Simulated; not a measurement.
# RbCrF3, perovskite type: from the start to rest

The start is RbCrF3, perovskite type, a structure type of another compound, with these elements put in. Where does it settle when we relax cell and atoms, and what is it like there?

All numbers below are computed with an electronic-structure code (DFT, r2SCAN, with U_eff = 4.79 eV on Cr d, collinear spin, plane waves, PAW).

## Step 1: The structure

The structure is cubic, space group Pm-3m (No. 221). Conventional cell: a = 4.314 Å, b = 4.314 Å, c = 4.314 Å, α = 90.00°, β = 90.00°, γ = 90.00°. Around Cr (site symmetry m-3m) lie 6 F at 2.16 Å. F (site symmetry 4/mmm) has 2 Cr at 2.16 Å and 4 Rb at 3.05 Å as nearest neighbours. Rb (site symmetry m-3m) is surrounded by 12 F at 3.05 Å.

As a file:

```
Cr F Rb
1.0
     4.31386    0.00000    0.00000
     0.00000    4.31386    0.00000
     0.00000    0.00000    8.62773
Cr F Rb
2 6 2
Direct
  0.00000 0.00000 0.00000
  0.00000 0.00000 0.50000
  0.50000 0.00000 0.00000
  0.50000 0.00000 0.50000
  0.00000 0.50000 0.00000
  0.00000 0.50000 0.50000
  0.00000 0.00000 0.25000
  0.00000 0.00000 0.75000
  0.50000 0.50000 0.25000
  0.50000 0.50000 0.75000
```

It starts from an earlier solution of the starting cell (checkpoint.read).

## Step 2: The relaxation

input.yaml

```yaml
crystal:
  lattice:
    - [4.31386389, 0.0, 0.0]
    - [0.0, 4.31386389, 0.0]
    - [0.0, 0.0, 8.62772778]
  symmetry: { detect: false, time_reversal: true }
  atoms:
    - { symbol: Cr, position: [0.0, 0.0, 0.0], spin: 4.0 }
    - { symbol: Cr, position: [0.0, 0.0, 0.5], spin: 4.0 }
    - { symbol: F, position: [0.5, 0.0, 0.0] }
    - { symbol: F, position: [0.5, 0.0, 0.5] }
    - { symbol: F, position: [0.0, 0.5, 0.0] }
    - { symbol: F, position: [0.0, 0.5, 0.5] }
    - { symbol: F, position: [0.0, 0.0, 0.25] }
    - { symbol: F, position: [0.0, 0.0, 0.75] }
    - { symbol: Rb, position: [0.5, 0.5, 0.25] }
    - { symbol: Rb, position: [0.5, 0.5, 0.75] }
kpoints:
  mp_grid: { grid: [6, 6, 3], shift: [0, 0, 0] }
magnetization:
  spin_polarized: true
scf:
  occupations: { method: fermi_dirac, width: 0.0147 }
  lower_state_search: "off"
hamiltonian:
  pseudopotentials: { kind: paw }
  xc: r2scan
  hubbard:
    projectors: all-electron-ortho-atomic
    sites: [{ species: Cr, l: d, u_eff: 4.79 }]
basis:
  ecutwfc: 500
  fft_grid_basis: typed
relax:
  max_steps: 60
  cell: { p_target: 0.0 }
output:
  forces: true
  stress: true
  eigenvalues: true
  bader: true
  populations: true
  elf: true
  write_potential: true
  volumetric_format: npy
  dos:
    e_range: [-12, 8]
    de: 0.05
    projected: { site_lists: { Cr: [Cr], F: [F], Rb: [Rb] } }
  write_density: true
checkpoint:
  read: saved_state
```

On the command line:

```sh
$ dft run input.yaml --threads 2 --pin off --max-ram 4096MiB --backend cpu --events-out ev --progress --plain --runs-dir out
```

The program printed, shortened:

```text
Warning: RAYON_NUM_THREADS=2 ignored (pool sized by the plan → 2); use --threads N
Cr: projections on atomic orbitals take those of the free atom [Ne] 3s2 3p6 3d5 4s1, of charge +0.00 (hamiltonian.pseudopotentials.projection_atoms); the dataset's partial waves leave at most 7.0e-7 of an orbital's norm unspanned inside its sphere
F: projections on atomic orbitals take those of the free atom [He] 2s2 2p5, of charge +0.00 (hamiltonian.pseudopotentials.projection_atoms); the dataset's partial waves leave at most 1.6e-8 of an orbital's norm unspanned inside its sphere
Rb: projections on atomic orbitals take those of the free atom [Ar 3d10] 4s2 4p6 5s1, of charge +0.00 (hamiltonian.pseudopotentials.projection_atoms); the dataset's partial waves leave at most 2.5e-6 of an orbital's norm unspanned inside its sphere
the start keeps a symmetry that the run doesn't impose, so 10 atoms are moved at random by 1.00e-2 Å, to let the relaxation leave a saddle point. relax.escape_saddle: false keeps them in place
[...]
Pseudopotentials: kind: paw
Pseudopotential: Cr, paw, valence charge 14, recommended cutoff 500 eV (meta_gga), Cr.paw
Pseudopotential: F, paw, valence charge 7, recommended cutoff 500 eV (meta_gga), F.paw
Pseudopotential: Rb, paw, valence charge 9, recommended cutoff 500 eV (meta_gga), Rb.paw
Functional definition: r2SCAN
[...]
Crystal: 10 atoms, lattice volume = 160.557 Å³
[...]
Bands: 58, of which v1, the nominal top of the filled ones, is band 44 counted from 1 (43 counted from 0)
Symmetry: 1 space group operations
k-points: 56 of 108 (time reversal used)
[...]
Starting moments: Σ|m| = 8 μB on 2 of 10 sites; this step starts from the density that it was given
[...]
SCF iter   1: F=-18188.475838 eV  HF=-18187.956199 eV  |F-HF|=5.20e-1  |Δ(HF+E_count)|=         —  Δρ=6.37e-3 (↑6.37e-3 ↓4.18e-3)  dr2=8.92e-3  dr2_τ=1.64e-2  dr2_m=8.67e-3  M=8.000 μB ∫|m|=8.089 μB  β_m=1.00  ethr=1.07e-5  ⟨swp⟩=3.1  Hψ=39139  notcnv=0
[...]
spin=Collinear: Resta preconditioning applied to the charge; magnetization (m = ρ↑ − ρ↓) channel mixes plain (no charge-response kernel on spin).
[...]
spin-set hold released at iteration 5 (site moments contracting): the magnetisation degrees of freedom join the quasi-Newton model from the next iteration; the mixer history was flushed
[...]
spin=Collinear: Resta preconditioning applied to the charge; magnetization (m = ρ↑ − ρ↓) channel mixes plain (no charge-response kernel on spin).
[...]
relax step   1: F+E_penalty+E_count = -18188.48733200 eV  Δ(F+E_penalty+E_count) = +0.000e0 eV  max|allowed force component| = 9.779e-1 eV/Å  Δτ_max = 0.0000 Å  P = -3.115 GPa  Ω = 160.557 Å³  (13 SCF iters, dr2 threshold 1.00e-7 eV, accepted)
Crystal: 10 atoms, lattice volume = 154.556 Å³
[...]
SCF iter   1: F=-18188.519313 eV  HF=-18188.818578 eV  |F-HF|=2.99e-1  |Δ(HF+E_count)|=         —  Δρ=5.41e-3 (↑5.41e-3 ↓4.94e-3)  dr2=2.57e-1  dr2_τ=2.24e-1  dr2_m=3.25e-3  M=8.000 μB ∫|m|=8.088 μB  β_m=1.20  ethr=2.84e-4  ⟨swp⟩=1.8  Hψ=31464  notcnv=0
[...]
spin=Collinear: Resta preconditioning applied to the charge; magnetization (m = ρ↑ − ρ↓) channel mixes plain (no charge-response kernel on spin).
```

## Step 3: More of the same log

Output, continued, shortened:

```text
SCF iter   2: F=-18188.624255 eV  HF=-18188.691489 eV  |F-HF|=6.72e-2  |Δ(HF+E_count)|=   1.27e-1  Δρ=3.20e-3 (↑3.05e-3 ↓3.20e-3)  dr2=9.47e-2  dr2_τ=9.58e-4  dr2_m=2.51e-4  M=8.000 μB ∫|m|=8.081 μB  β_m=1.20  ethr=2.84e-4  ⟨swp⟩=3.6  Hψ=14100  notcnv=0  defer=2  κ⁻¹=1.0e0(r=1)
[...]
relax step   2: F+E_penalty+E_count = -18188.66587863 eV  Δ(F+E_penalty+E_count) = -1.785e-1 eV  max|allowed force component| = 7.508e-1 eV/Å  Δτ_max = 0.1318 Å  P = -0.799 GPa  Ω = 154.556 Å³  energy of the carried Pulay correction = +4.221e-3 eV  (18 SCF iters, dr2 threshold 1.00e-6 eV, accepted)
[...]
relax step   4: F+E_penalty+E_count = -18188.74028099 eV  Δ(F+E_penalty+E_count) = -5.870e-2 eV  max|allowed force component| = 2.340e-2 eV/Å  Δτ_max = 0.0510 Å  P = -0.129 GPa  Ω = 153.208 Å³  energy of the carried Pulay correction = +5.207e-3 eV  (13 SCF iters, dr2 threshold 1.00e-6 eV, accepted)
[...]
relax step  11: F+E_penalty+E_count = -18188.78113386 eV  Δ(F+E_penalty+E_count) = -2.675e-4 eV  max|allowed force component| = 9.922e-4 eV/Å  Δτ_max = 0.0084 Å  P = +0.009 GPa  Ω = 153.453 Å³  energy of the carried Pulay correction = +5.027e-3 eV  (12 SCF iters, dr2 threshold 8.28e-8 eV, accepted)
Basis set: ecut = 500 eV, 3893 PW (Γ), exchange–correlation on 120×144×256 points (64 copies of the dense FFT grid, shifted against one another)
[...]
spin=Collinear: Resta preconditioning applied to the charge; magnetization (m = ρ↑ − ρ↓) channel mixes plain (no charge-response kernel on spin).
[...]
SCF iter   3: F=-18188.773751 eV  HF=-18188.773720 eV  |F-HF|=3.04e-5  |Δ(HF+E_count)|=   4.97e-5  Δρ=8.55e-5 (↑8.55e-5 ↓8.36e-5)  dr2=3.82e-6  dr2_τ=3.99e-6  dr2_m=2.03e-8  M=8.000 μB ∫|m|=8.083 μB  β_m=1.20  ethr=1.10e-8  ⟨swp⟩=2.0  Hψ=9302  notcnv=0  κ⁻¹=9.9e-2(r=2)
```

## Step 4: The log goes on

The log, continued:

```text
SCF iter   4: F=-18188.773868 eV  HF=-18188.773867 eV  |F-HF|=9.43e-7  |Δ(HF+E_count)|=   1.47e-4  Δρ=7.94e-6 (↑7.47e-6 ↓7.94e-6)  dr2=6.55e-8  dr2_τ=3.56e-8  dr2_m=1.42e-8  M=8.000 μB ∫|m|=8.083 μB  β_m=1.20  ethr=4.34e-9  ⟨swp⟩=2.0  Hψ=10759  notcnv=0  κ⁻¹=1.2e-2(r=3)
SCF iter   5: F=-18188.773868 eV  HF=-18188.773868 eV  |F-HF|=3.48e-8  |Δ(HF+E_count)|=   9.37e-7  Δρ=3.92e-6 (↑3.83e-6 ↓3.92e-6)  dr2=2.29e-8  dr2_τ=3.23e-9  dr2_m=2.07e-10  M=8.000 μB ∫|m|=8.083 μB  β_m=1.20  ethr=7.44e-11  ⟨swp⟩=2.0  Hψ=10961  notcnv=0  κ⁻¹=6.3e-4(r=4)
SCF iter   6: F=-18188.773868 eV  HF=-18188.773868 eV  |F-HF|=1.34e-8  |Δ(HF+E_count)|=   3.23e-8  Δρ=2.00e-6 (↑2.00e-6 ↓1.91e-6)  dr2=5.44e-9  dr2_τ=6.86e-10  dr2_m=6.58e-11  M=8.000 μB ∫|m|=8.083 μB  β_m=1.20  ethr=2.60e-11  ⟨swp⟩=2.0  Hψ=10414  notcnv=0  κ⁻¹=7.3e-5(r=5)
SCF iter   7: F=-18188.773868 eV  HF=-18188.773868 eV  |F-HF|=4.93e-9  |Δ(HF+E_count)|=   1.30e-8  Δρ=1.12e-6 (↑1.12e-6 ↓9.46e-7)  dr2=1.94e-9  dr2_τ=1.29e-10  dr2_m=4.80e-11  M=8.000 μB ∫|m|=8.083 μB  β_m=1.20  ethr=6.18e-12  ⟨swp⟩=2.0  Hψ=9693  notcnv=0  κ⁻¹=2.7e-5(r=6)
SCF iter   8: F=-18188.773868 eV  HF=-18188.773868 eV  |F-HF|=2.67e-9  |Δ(HF+E_count)|=   6.48e-9  Δρ=7.41e-7 (↑7.41e-7 ↓4.78e-7)  dr2=9.13e-10  dr2_τ=1.92e-11  dr2_m=3.06e-11  M=8.000 μB ∫|m|=8.083 μB  β_m=1.20  ethr=2.21e-12  ⟨swp⟩=2.0  Hψ=11032  notcnv=0  κ⁻¹=3.5e-6(r=7)
SCF iter   9: F=-18188.773868 eV  HF=-18188.773868 eV  |F-HF|=2.24e-9  |Δ(HF+E_count)|=   4.12e-9  Δρ=6.91e-7 (↑6.91e-7 ↓4.35e-7)  dr2=7.43e-10  dr2_τ=1.65e-11  dr2_m=2.66e-11  M=8.000 μB ∫|m|=8.083 μB  β_m=1.20  ethr=1.04e-12  ⟨swp⟩=2.0  Hψ=11097  notcnv=0  κ⁻¹=1.2e-6(r=8)
SCF iter  10: F=-18188.773868 eV  HF=-18188.773868 eV  |F-HF|=1.46e-9  |Δ(HF+E_count)|=   7.64e-9  Δρ=6.01e-7 (↑6.01e-7 ↓3.89e-7)  dr2=6.36e-10  dr2_τ=1.19e-11  dr2_m=2.36e-11  M=8.000 μB ∫|m|=8.083 μB  β_m=1.20  ethr=1.00e-12  ⟨swp⟩=2.0  Hψ=11418  notcnv=0  κ⁻¹=2.2e-6(r=8)
SCF iter  11: F=-18188.773868 eV  HF=-18188.773868 eV  |F-HF|=6.29e-10  |Δ(HF+E_count)|=   9.75e-9  Δρ=4.95e-7 (↑4.95e-7 ↓3.52e-7)  dr2=5.36e-10  dr2_τ=1.51e-11  dr2_m=1.85e-11  M=8.000 μB ∫|m|=8.083 μB  β_m=1.20  ethr=1.00e-12  ⟨swp⟩=2.1  Hψ=11436  notcnv=0  κ⁻¹=3.3e-6(r=8)
SCF iter  12: F=-18188.773868 eV  HF=-18188.773868 eV  |F-HF|=3.82e-10  |Δ(HF+E_count)|=   7.90e-9  Δρ=3.83e-7 (↑3.83e-7 ↓3.20e-7)  dr2=3.68e-10  dr2_τ=1.66e-11  dr2_m=6.40e-12  M=8.000 μB ∫|m|=8.083 μB  β_m=1.20  ethr=1.00e-12  ⟨swp⟩=2.4  Hψ=11493  notcnv=0  κ⁻¹=1.7e-4(r=8)
SCF iter  13: F=-18188.773868 eV  HF=-18188.773868 eV  |F-HF|=1.38e-10  |Δ(HF+E_count)|=   3.52e-9  Δρ=1.86e-7 (↑1.86e-7 ↓1.68e-7)  dr2=8.32e-11  dr2_τ=6.02e-12  dr2_m=2.38e-12  M=8.000 μB ∫|m|=8.083 μB  β_m=1.20  ethr=1.00e-12  ⟨swp⟩=5.1  Hψ=33017  notcnv=0  κ⁻¹=4.8e-4(r=8)
SCF iter  14: F=-18188.773868 eV  HF=-18188.773868 eV  |F-HF|=8.73e-11  |Δ(HF+E_count)|=  4.87e-10  Δρ=1.23e-7 (↑1.23e-7 ↓9.85e-8)  dr2=2.64e-11  dr2_τ=3.06e-12  dr2_m=5.36e-13  M=8.000 μB ∫|m|=8.083 μB  ethr=1.00e-12  ⟨swp⟩=6.4  Hψ=28308  notcnv=0
SCF 13 converged in 14 iterations: F = -18188.773868 eV  dr2 = 2.64e-11
relax step  12: F+E_penalty+E_count = -18188.77386840 eV  Δ(F+E_penalty+E_count) = +7.265e-3 eV  max|allowed force component| = 1.057e-3 eV/Å  Δτ_max = 0.0000 Å  P = +0.013 GPa  Ω = 153.453 Å³  stress off target by 4.49e-2 GPa  SCF on the basis re-selected at this cell (its energy is not comparable with the rows above)  (14 SCF iters)
basis re-selected at this cell: Δ(F+E_penalty+E_count) = +7.265e-3 eV, ΔP = +0.004 GPa vs the last step (what re-selecting the basis moved, of the pressure what is left beyond the Pulay correction that the steps carried, after the strain that the cell walked since its last selection, with what the two solves' SCF thresholds leave and, on support functions, any second-order correction that the steps lacked; it is no measure of the basis error at this ecutwfc). The dense FFT grid was sized anew with the basis: this SCF ran on 30×36×64 points, the steps before it on 32×32×64, so part of this shift can come from that change (see relax.cell in the input reference). This SCF's stress stands 4.49e-2 GPa from its target on what of the cell is left free (relax.cell.stress_tol is 5.00e-2 GPa) and its largest allowed force component is 1.06e-3 eV/Å (relax.f_tol is 1.00e-2 eV/Å): within both
WARN: the relaxation ended near the 32 symmetry operations of its rattled start. A stable structure does so, and so can a saddle point along a move or strain that wasn't checked. `relax.random_displacement` or `relax.escape_saddle: true` tries the moves, and a distorted `crystal.lattice` a strain
SCF converged after 14 iterations
Stability not checked: this state was not tested for a lower state beside it, because the mixer in use, unlike msr1, does not test its closes by its own steps (another_mixer; see scf.mixing.algorithm and scf.lower_state_search)
Magnetization: 8.0000 μB (48.0000 up, 40.0000 down)
Absolute magnetization: 8.0897 μB (∫|ρ↑−ρ↓|, with the PAW one-centre terms)
Spin contamination: 0.0121 ħ² per cell (⟨S²⟩ above its minimum at these occupations)
Per-site moments (μB) at R_I (Å): [(3.204840182766992, 0.8371088387298541), (3.2048153757976117, 0.8371123576168277), (0.00734644277332215, 0.8371088387298541), (0.007420331165415789, 0.8371123576168277), (0.03977524340915862, 0.9395130469863979), (0.039914838905527154, 0.9395305197116871), (0.013176520068418098, 0.855738464418782), (0.013173189483044374, 0.8557125802007409), (0.000813173407700481, 1.1970099393819391), (0.0008132542314646103, 1.197035425167287)]
Free energy (F): -18188.773868 eV
Harris-Foulkes:  -18188.773868 eV  (|F-HF|=8.73e-11)
Internal energy: -18188.773868 eV  (E = F + TS)
E sigma→0 (E₀):  -18188.773868 eV
Fermi energy:    7.936472 eV
--- Per-component energies (eV) ---
  E_band       = -966.751916
  E_kinetic    = 2319.587279
  E_local      = -8684.229185  (includes V_loc(G=0)·N_el)
  E_nonlocal   = 955.798896
  E_hartree    = 3381.157449
  E_xc         = -997.915200
  E_vxc        = -1395.793756  (∫ρ·V_xc dr)
  E_hubbard    = 1.875456  (on-site DFT+U / exact-exchange correction)
  E_vhub       = -16.984141  (the Hubbard potential's part of the band-sum identity)
  E_paw        = -8904.875839  (= ΣΔE_a)
  E_vpaw       = -1000.547625  (= ΣTr[D̂ρ^β])
  E_aug_tail   = 0.006593  (compensation charges beyond the density's cutoff)
  E_vtau       = 93.095110  (kinetic-family band-sum trace: ∫τ·v_τ [+ j·A + Jᵃ·Aᵃ] dr)
  E_ewald      = -6259.152460
  E_core_change = -1.026859  (= ΣΔE_core)
  E_smearing   = -0.000000  (= −TS)
  E_closure    = 0.000000  (closes the sum)
  Σ components = -18188.773868   (vs F -18188.773868, Δ=0.00e0)
--- Forces (eV/Å), atoms counted from 1 ---
  atom   1  Cr    -0.00030112    -0.00004746    -0.00053878
  atom   2  Cr    -0.00011030    -0.00010855    -0.00035313
  atom   3  F     -0.00000945     0.00007762    -0.00004329
  atom   4  F     -0.00010438     0.00005892    -0.00012644
  atom   5  F     -0.00001263    -0.00054441    -0.00002713
  atom   6  F      0.00004960    -0.00031572    -0.00005771
  atom   7  F      0.00001755     0.00016512    -0.00011350
  atom   8  F      0.00003118     0.00014734     0.00073691
  atom   9  Rb    -0.00013221     0.00010019    -0.00096594
  atom  10  Rb     0.00003592     0.00016452     0.00100872
  max |Σ_I F_I| component: 5.36e-4 eV/Å
--- Stress (GPa, compression-positive) ---
        0.012570      -0.000038       0.000165
       -0.000038      -0.017319      -0.000080
        0.000166      -0.000079       0.044942
  P = ⅓ Tr σ = 0.0134 GPa (0.134 kbar)
--- Band table (eV; the first three rows and the last of 112) ---
  k-point 0 ↑: bands = ["-68.7651", "-68.7605", "-39.0626", "-39.0533", "-39.0426", "-39.0386", "-38.8552", "-38.8499", "-20.4088", "-20.3414", "-18.7245", "-18.6469", "-18.2188", "-18.1936", "-17.3210", "-17.2718", "-4.0603", "-3.9850", "-3.9515", "-3.8916", "-3.8478", "-3.7654", "-0.4308", "0.2482", "0.3619", "0.4388", "0.7111", "0.8268", "0.9296", "0.9781", "1.1150", "1.6619", "1.7428", "1.9067", "2.2320", "2.2713", "2.4173", "2.4238", "2.4857", "2.7204", "2.7256", "3.0810", "3.1081", "3.4128", "3.7173", "4.4234", "4.4993", "4.8804", "9.1563", "9.7603", "9.7734", "12.6705", "12.7645", "13.1263", "13.1710", "14.0050", "14.9495", "15.7524"]
  k-point 1 ↑: bands = ["-68.7651", "-68.7605", "-39.0610", "-39.0550", "-39.0426", "-39.0386", "-38.8552", "-38.8499", "-20.3924", "-20.3587", "-18.7043", "-18.6654", "-18.2137", "-18.2012", "-17.3085", "-17.2839", "-4.0421", "-4.0045", "-3.9371", "-3.9071", "-3.8277", "-3.7865", "-0.2121", "0.2274", "0.2604", "0.3069", "0.8372", "0.8952", "0.9292", "1.1398", "1.2313", "1.4255", "1.4725", "1.5332", "2.2496", "2.3211", "2.3645", "2.5437", "2.5838", "2.6610", "2.9402", "3.0867", "3.1023", "3.4991", "3.7653", "4.2816", "4.5914", "4.8070", "9.3731", "9.6537", "10.2155", "11.4747", "13.0609", "13.4269", "13.5818", "13.8723", "15.1024", "15.4847"]
  k-point 2 ↑: bands = ["-68.7651", "-68.7604", "-39.0626", "-39.0533", "-39.0425", "-39.0386", "-38.8557", "-38.8503", "-20.3973", "-20.3413", "-18.7385", "-18.6455", "-18.2207", "-18.2001", "-17.2980", "-17.2498", "-4.0391", "-3.9994", "-3.9736", "-3.8823", "-3.8385", "-3.7488", "-0.4420", "0.2395", "0.3782", "0.4213", "0.6733", "0.7158", "0.8326", "0.8515", "1.2267", "1.6190", "1.7310", "1.8486", "1.8828", "1.9603", "2.1914", "2.4069", "2.4129", "2.4195", "2.4871", "3.4162", "3.4339", "3.6899", "3.7160", "4.5647", "4.8807", "5.3845", "9.1883", "9.7825", "10.1379", "12.9191", "12.9726", "13.1384", "13.3145", "14.1941", "14.9514", "15.6983"]
  k-point 55 ↓: bands = ["-63.8975", "-63.8927", "-34.9080", "-34.8970", "-34.2846", "-34.2751", "-33.0671", "-33.0601", "-20.2958", "-20.2941", "-18.5020", "-18.4971", "-18.2215", "-18.1853", "-17.1358", "-17.1287", "-4.1909", "-4.1079", "-4.1020", "-4.0864", "-4.0602", "-3.8501", "-0.6992", "-0.5377", "0.4895", "0.6863", "0.9674", "1.0301", "1.1261", "1.2402", "1.6603", "1.7234", "1.8223", "1.8841", "1.9446", "2.2208", "2.5540", "2.7621", "2.8057", "2.8622", "12.5849", "12.8119", "12.9267", "13.0800", "13.0846", "13.2348", "13.3279", "13.3605", "13.6297", "13.7468", "13.7729", "14.1337", "14.5561", "14.6001", "14.7241", "14.9889", "15.0631", "16.2497"]
Occupation matrices written to <dir>
--- Relaxed structure (11 steps of the walk, 11 accepted, 1 SCFs on fresh bases) ---
  F+E_penalty+E_count = -18188.77386840 eV   max|allowed force component| = 1.057e-3 eV/Å   (the final SCF, on the basis selected at the relaxed cell)
  cell:  # Å, volume = 153.4533 Å³
    - [4.058727679189349, 3.3599827785286053e-6, -9.639274326754914e-6]
    - [3.3599827785286053e-6, 4.555369602828918, 6.688269171318801e-6]
    - [-1.927854865350983e-5, 1.3376538342637602e-5, 8.299704789095061]
  atoms:
    - { symbol: Cr, position: [-0.0001907993825943303, 0.0008428490840644313, 0.00030074852415693047] }
    - { symbol: Cr, position: [-0.00020024449526550553, 0.0008369863745949864, 0.5002995933107786] }
    - { symbol: F, position: [0.49980696368674266, 0.000845825953990886, 0.0003024053489651637] }
    - { symbol: F, position: [0.4997998907674606, 0.0008370420201846469, 0.5003044326949724] }
    - { symbol: F, position: [-0.00018911381254276376, 0.5008598432972644, 0.0002984481235399155] }
    - { symbol: F, position: [-0.00020228175054217443, 0.5008446820717222, 0.5002983543359445] }
    - { symbol: F, position: [-0.00019608981246920854, 0.0008298252571363093, 0.2503488370245094] }
    - { symbol: F, position: [-0.00020141544535087142, 0.0008299818260689624, 0.7502427891727582] }
    - { symbol: Rb, position: [0.499820204299195, 0.5008343860114531, 0.25037204612707753] }
    - { symbol: Rb, position: [0.49979889245961573, 0.5008265289174046, 0.7502237570897438] }
--- Löwdin populations: 10 sites ---
  site symbol       q [e]    m [muB]
     0     Cr     12.6330     3.8529
     1     Cr     12.6334     3.8529
     2      F      7.6438     0.0123
     3      F      7.6439     0.0124
     4      F      7.7335     0.0458
     5      F      7.7336     0.0460
     6      F      7.6659     0.0206
     7      F      7.6659     0.0206
     8     Rb      8.1379     0.0133
     9     Rb      8.1379     0.0133
  spilling = 0.004219 (of n_electrons = 88.000000)
--- Bader charges: 10 sites ---
  site symbol  charge [e]  shift [e]    m [muB]
     0     Cr      1.6615     0.0007     3.7608
     1     Cr      1.6613     0.0007     3.7607
     2      F     -0.8369     0.0002     0.0681
     3      F     -0.8369     0.0002     0.0682
     4      F     -0.8782     0.0003     0.0902
     5      F     -0.8782     0.0003     0.0903
     6      F     -0.8456     0.0002     0.0729
     7      F     -0.8456     0.0002     0.0729
     8     Rb      0.8993     0.0000     0.0079
     9     Rb      0.8993     0.0000     0.0079
  estimated error of the sums over rays = 3.0e-4 e
```

It took 45 min on 2 threads of Arm Neoverse V1, shared host; peak memory 1.6 GiB.

Relaxation path:

```
step  energy from step 1 (eV/cell)  largest force component (eV/Å)  pressure (GPa)  volume (Å³)
   1                        0.0000                          0.9779           -3.11       160.56
   2                       -0.1785                          0.7508           -0.80       154.56
   3                       -0.1942                          0.9215            1.45       150.62
   4                       -0.2529                          0.0234           -0.13       153.21
   5                       -0.2590                          0.0440            0.00       152.99
   6                       -0.2767                          0.2529            0.74       152.13
   7                       -0.2843                          0.1136            0.14       152.96
   8                       -0.2904                          0.0747            0.02       153.34
   9                       -0.2923                          0.0173            0.23       153.20
  10                       -0.2935                          0.0364            0.02       153.41
  11                       -0.2938                          0.0010            0.01       153.45
  12                       -0.2865                          0.0011            0.01       153.45
```

Step 1 is the start, which the program shook by about 0.01 Å to leave a possible saddle point. Step 12 repeats the geometry before on a plane-wave basis chosen anew for that cell, so the energy can jump there without any move; the table keeps such jumps.

| input's cell | before | after | change |
| --- | --- | --- | --- |
| a (Å) | 4.314 | 4.059 | -5.9 % |
| b (Å) | 4.314 | 4.555 | +5.6 % |
| c (Å) | 8.628 | 8.300 | -3.8 % |
| volume (Å³/atom) | 16.06 | 15.35 | -4.4 % |

(Part 1 of 2 ends here.)
